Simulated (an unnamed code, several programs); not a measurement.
SrZn2As2, CaAl2Si2 type, relaxed with PBE in the unnamed code (plane waves, PAW): it is trigonal, P-3m1 (No. 164); a = 4.257 Å, c = 7.309 Å in the conventional setting, 22.94 Å³ an atom. Sr has 6 As at 3.15 Å; Zn has 4 As at 2.56–2.62 Å; As has 4 Zn at 2.56–2.62 Å and 3 Sr at 3.15 Å. The cell was then scaled with its shape and fractional coordinates held, which makes it stiffer than a relaxed compression. No spin polarisation and no zero-point or thermal motion; the cell was built from a prototype and may be hypothetical.

```tsv
V (Å³/atom)	E (meV/atom)
21.562	16.17
22.251	3.78
22.939	0.00
24.315	13.25
```

**Question.** Pass a cubic E = c₀ + c₁u + c₂u² + c₃u³, with u = V − 22.767 Å³, through these points.

**Answer.** c₀ = 0.21, c₁ = -2.580, c₂ = 8.089, c₃ = -0.6328 (meV and Å³).

**Question.** Where is the minimum, and what bulk modulus follows?

**Answer.** dE/du = 0 at u = +0.163, so V₀ = 22.93 Å³. B = V₀ d²E/dV² = 22.93 × (2c₂ + 6c₃u) = 22.93 × 15.561 = 357 meV/Å³, and 1 meV/Å³ is 0.16022 GPa: 57 GPa. A third-order Birch-Murnaghan fit to all five points gives 22.93 Å³ and 57 GPa.

**Question.** Predict the energy and the pressure at the withheld volume, 23.627 Å³.

**Answer.** With u = +0.860: E ≈ 3.57 meV and P = −dE/dV ≈ -1.59 GPa. The run gives 3.52 meV and, from its stress, -1.58 GPa.

Timing: 5 of the runs behind this (PBE single point; inputs of 5 atoms) needed 2.6 to 4.5 s of wall time each (median 3.2 s), on 2 threads of Intel Xeon Platinum 8375C (Ice Lake). Launch command: `dft run input.yaml --threads 2 --pin off --max-ram 3686MiB --backend cpu --events-out ev --progress --plain --runs-dir out`. The hosts were shared with other jobs. The unnamed code was a development build.
